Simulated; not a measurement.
Input, command and steps of a relaxation.

```yaml
crystal:
  lattice:
    - [6.1151886418, 0.0, 0.0]
    - [0.0, 6.1151886418, 0.0]
    - [0.0, 0.0, 6.1151886418]
  atoms:
    - { symbol: Ti, position: [0.0, 0.0, 0.0], spin: 1.97 }
    - { symbol: Ti, position: [0.5, 0.5, 0.5], spin: 1.97 }
    - { symbol: Br, position: [0.0, 0.5, 0.25] }
    - { symbol: Br, position: [0.0, 0.5, 0.75] }
    - { symbol: Br, position: [0.25, 0.0, 0.5] }
    - { symbol: Br, position: [0.75, 0.0, 0.5] }
    - { symbol: Br, position: [0.5, 0.75, 0.0] }
    - { symbol: Br, position: [0.5, 0.25, 0.0] }
basis:
  ecutwfc: 420
kpoints:
  mp_grid: { grid: [4, 4, 4] }
hamiltonian:
  xc: pbe
scf:
  occupations: { method: gaussian, width: 0.1 }
  lower_state_search: "off"
output:
  forces: true
  stress: true
  eigenvalues: true
  populations: true
magnetization:
  spin_polarized: true
relax:
  adjacent_minimum: "off"
  f_tol: 0.04
  max_steps: 70
  cell: { stress_tol: 0.4 }
```

```bash
dft run input.yaml --threads 1 --pin off --max-ram 2560MiB --backend cpu --events-out ev --progress --plain --runs-dir out
```

Method: DFT PBE, scalar-relativistic, plane waves, PAW.

Of 5 frames 5 are shown, positions in Å and forces in eV/Å; the SCF threshold varies from step to step. Steps run on the plane waves of an earlier cell, with a Pulay correction in the pressure. The basis is chosen afresh for the last frame, the zero of the energies, and at times for earlier ones too; energy and pressure step there, also at an unchanged geometry.

```xyz
8
Lattice="6.1152 0.0000 0.0000 0.0000 6.1152 0.0000 0.0000 0.0000 6.1152" Properties=species:S:1:pos:R:3:forces:R:3 pbc="T T T" step=1 free_energy_over_end_meV_per_atom=84.78 pressure_GPa=-5.09
Ti    0.0000    0.0000    0.0000    0.0000    0.0000    0.0000
Ti    3.0576    3.0576    3.0576    0.0000    0.0000    0.0000
Br    0.0000    3.0576    1.5288    0.0000    0.0000    0.0000
Br    0.0000    3.0576    4.5864    0.0000    0.0000    0.0000
Br    1.5288    0.0000    3.0576    0.0000    0.0000    0.0000
Br    4.5864    0.0000    3.0576    0.0000    0.0000    0.0000
Br    3.0576    4.5864    0.0000    0.0000    0.0000    0.0000
Br    3.0576    1.5288    0.0000    0.0000    0.0000    0.0000
8
Lattice="5.8260 0.0000 0.0000 0.0000 5.8260 0.0000 0.0000 0.0000 5.8260" Properties=species:S:1:pos:R:3:forces:R:3 pbc="T T T" step=2 free_energy_over_end_meV_per_atom=1.88 pressure_GPa=-1.13
Ti    0.0000    0.0000    0.0000    0.0000    0.0000    0.0000
Ti    2.9130    2.9130    2.9130    0.0000    0.0000    0.0000
Br    0.0000    2.9130    1.4565    0.0000    0.0000    0.0000
Br    0.0000    2.9130    4.3695    0.0000    0.0000    0.0000
Br    1.4565    0.0000    2.9130    0.0000    0.0000    0.0000
Br    4.3695    0.0000    2.9130    0.0000    0.0000    0.0000
Br    2.9130    4.3695    0.0000    0.0000    0.0000    0.0000
Br    2.9130    1.4565    0.0000    0.0000    0.0000    0.0000
8
Lattice="5.7532 0.0000 0.0000 0.0000 5.7532 0.0000 0.0000 0.0000 5.7532" Properties=species:S:1:pos:R:3:forces:R:3 pbc="T T T" step=3 free_energy_over_end_meV_per_atom=-0.19 pressure_GPa=0.49
Ti    0.0000    0.0000    0.0000    0.0000    0.0000    0.0000
Ti    2.8766    2.8766    2.8766    0.0000    0.0000    0.0000
Br    0.0000    2.8766    1.4383    0.0000    0.0000    0.0000
Br    0.0000    2.8766    4.3149    0.0000    0.0000    0.0000
Br    1.4383    0.0000    2.8766    0.0000    0.0000    0.0000
Br    4.3149    0.0000    2.8766    0.0000    0.0000    0.0000
Br    2.8766    4.3149    0.0000    0.0000    0.0000    0.0000
Br    2.8766    1.4383    0.0000    0.0000    0.0000    0.0000
8
Lattice="5.7750 0.0000 0.0000 0.0000 5.7750 0.0000 0.0000 0.0000 5.7750" Properties=species:S:1:pos:R:3:forces:R:3 pbc="T T T" step=4 free_energy_over_end_meV_per_atom=-0.55 pressure_GPa=-0.02
Ti    0.0000    0.0000    0.0000    0.0000    0.0000    0.0000
Ti    2.8875    2.8875    2.8875    0.0000    0.0000    0.0000
Br    0.0000    2.8875    1.4437    0.0000    0.0000    0.0000
Br    0.0000    2.8875    4.3312    0.0000    0.0000    0.0000
Br    1.4437    0.0000    2.8875    0.0000    0.0000    0.0000
Br    4.3312    0.0000    2.8875    0.0000    0.0000    0.0000
Br    2.8875    4.3312    0.0000    0.0000    0.0000    0.0000
Br    2.8875    1.4437    0.0000    0.0000    0.0000    0.0000
8
Lattice="5.7750 0.0000 0.0000 0.0000 5.7750 0.0000 0.0000 0.0000 5.7750" Properties=species:S:1:pos:R:3:forces:R:3 pbc="T T T" step=5 free_energy_over_end_meV_per_atom=0.00 pressure_GPa=-0.02
Ti    0.0000    0.0000    0.0000    0.0000    0.0000    0.0000
Ti    2.8875    2.8875    2.8875    0.0000    0.0000    0.0000
Br    0.0000    2.8875    1.4437    0.0000    0.0000    0.0000
Br    0.0000    2.8875    4.3312    0.0000    0.0000    0.0000
Br    1.4437    0.0000    2.8875    0.0000    0.0000    0.0000
Br    4.3312    0.0000    2.8875    0.0000    0.0000    0.0000
Br    2.8875    4.3312    0.0000    0.0000    0.0000    0.0000
Br    2.8875    1.4437    0.0000    0.0000    0.0000    0.0000
```

The start puts this composition into another compound's structure type, which needn't suit it. At the end the space group is Pm-3n (tolerance 0.05 Å).

Time: 39 s on 1 thread of Intel(R) Xeon(R) 6975P-C (Granite Rapids), with other jobs on the host, peak memory 0.63 GiB.

The k mesh is coarse.